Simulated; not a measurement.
This script makes a ranking of structure types by relaxed energy of HgTe on several prototypes with the Python package of the program (0.2.0).

Script `prototypes_hgte.py`:
```python
# -*- coding: utf-8 -*-
'''HgTe on common prototypes, each relaxed.'''

import csv
import warnings

import dft as az
import numpy as np


def nias(A, B, a):
    return (
        az.Lattice.from_parameters(a, a, 1.6 * a, alpha=90, beta=90, gamma=120)
        .space_group(194)
        .atom(A, (0, 0, 0))
        .atom(B, (1 / 3, 2 / 3, 0.25))
    )


def zincblende(A, B, a):
    return (
        az.Lattice.fcc(a)
        .space_group(216)
        .atom(A, (0, 0, 0))
        .atom(B, (0.25, 0.25, 0.25))
        .primitive()
    )


def cscl(a_site, b_site, a):
    return (
        az.Lattice.cubic(a)
        .space_group(221)
        .atom(a_site, (0, 0, 0))
        .atom(b_site, (0.5, 0.5, 0.5))
    )


def run_phase(name, crystal):
    calc = (
        crystal.calculation()
        .functional('r2scan')
        .basis(380, xc_grid=3)
        .accuracy('low')
        .mixing('anderson', beta=0.7)
        .scf(tolerance=1e-06, extra_bands=2, lower_state_search='standard', algorithm='density_mixing')
        .kpoints(spacing=0.4)
        .occupations('fermi_dirac', width=0.02)
        .stress()
        .band_table()
    )
    calc = calc.relax(force_tolerance=0.03, max_steps=60, cell=True)
    return calc.run(threads=1)

def relaxed_twice(name, crystal):
    # the second pass draws mesh and plane waves anew for the relaxed cell
    first = run_phase(name, crystal)
    again = az.Crystal(lattice=az.Lattice.of(first.lattice.cell_ang))
    for site in first.report['lattice']['sites']:
        again = again.atom(site['symbol'], site['position_frac'])
    return run_phase(name, again)


def volume_per_atom(outcome):
    return abs(np.linalg.det(outcome.lattice.cell_ang)) / len(outcome.lattice.sites)


def pressure_gpa(outcome):
    return float(np.trace(outcome.report['stress_gpa']) / 3)


def gap_ev(outcome):
    # nan where the run reports no band edges: a metal, overlapping bands, or a gap that is small against the smearing
    edges = outcome.report.get('band_edges_ev')
    return edges[1] - edges[0] if edges else float('nan')


def main():
    # starting lattice constants are rough guesses; the relaxation finds the rest
    warnings.simplefilter('ignore', az.DeckWarning)

    phases = {}
    phases['NiAs'] = nias('Hg', 'Te', 4.5)
    phases['zincblende'] = zincblende('Hg', 'Te', 6.8)
    phases['CsCl'] = cscl('Hg', 'Te', 3.91)

    done = {}
    for name, crystal in phases.items():
        done[name] = relaxed_twice(name, crystal)
        print(f'{name}: {done[name].report["energy_sigma0_ev"]:.4f} eV, {len(done[name].lattice.sites)} atoms')

    energy = {name: o.report['energy_sigma0_ev'] / len(o.lattice.sites) for name, o in done.items()}
    lowest = min(energy.values())
    rows = [(name, len(o.lattice.sites), 1000 * (energy[name] - lowest), volume_per_atom(o), pressure_gpa(o), gap_ev(o)) for name, o in done.items()]
    rows.sort(key=lambda row: row[2])
    with open('prototypes.csv', 'w', newline='') as handle:
        writer = csv.writer(handle)
        writer.writerow(['phase', 'atoms', 'dE (meV/atom)', 'V (A^3/atom)', 'P (GPa)', 'gap (eV)'])
        writer.writerows([round(v, 4) if isinstance(v, float) else v for v in row] for row in rows)
    print(open('prototypes.csv').read())
    print('order:', ' < '.join(row[0] for row in rows))


if __name__ == '__main__':
    main()
```

Which of these structures comes out lowest, and how far apart are they?

By space group at the end of each run: F-43m (+0 meV an atom, 35.6 Å³), P6_3/mmc (+192 meV an atom, 28.6 Å³) and Pm-3m (+399 meV an atom, 26.9 Å³).

The run itself:

```console
$ python prototypes_hgte.py
NiAs: -41645.2481 eV, 4 atoms
zincblende: -20823.0072 eV, 2 atoms
CsCl: -20822.2097 eV, 2 atoms
phase,atoms,dE (meV/atom),V (A^3/atom),P (GPa),gap (eV)
zincblende,2,0.0,35.6303,0.0067,nan
NiAs,4,191.595,28.5806,0.0001,nan
CsCl,2,398.7968,26.9268,0.0263,nan

order: zincblende < NiAs < CsCl
```

Notes:
- These settings explore the input space; cutoff and mesh may be short of convergence.
- The cutoff lies under the one recommended for these potentials.
- Under the recommended cutoff a pressure can be off by several GPa, even in sign.
- For the metals among these phases the mesh is modest: differences between phases can be off by up to 40 meV an atom.
- The program warned that this SCF threshold is loose for forces or stresses.
- Pressure is positive in compression.
- Gaps and levels are Kohn-Sham values on a finite set of k-points, without spin-orbit coupling.
- The cells are built on prototypes, so most aren't the phase found in nature. Rows bear the name of their start, and a relaxation keeps or raises the symmetry. Differences under about 40 meV an atom lie within the error of mesh and functional.
- The script silences the warnings on its input, which a real study should read.
- It ran for 69 s on 1 thread of Arm Neoverse V2, on a shared host, peak memory 0.52 GiB.
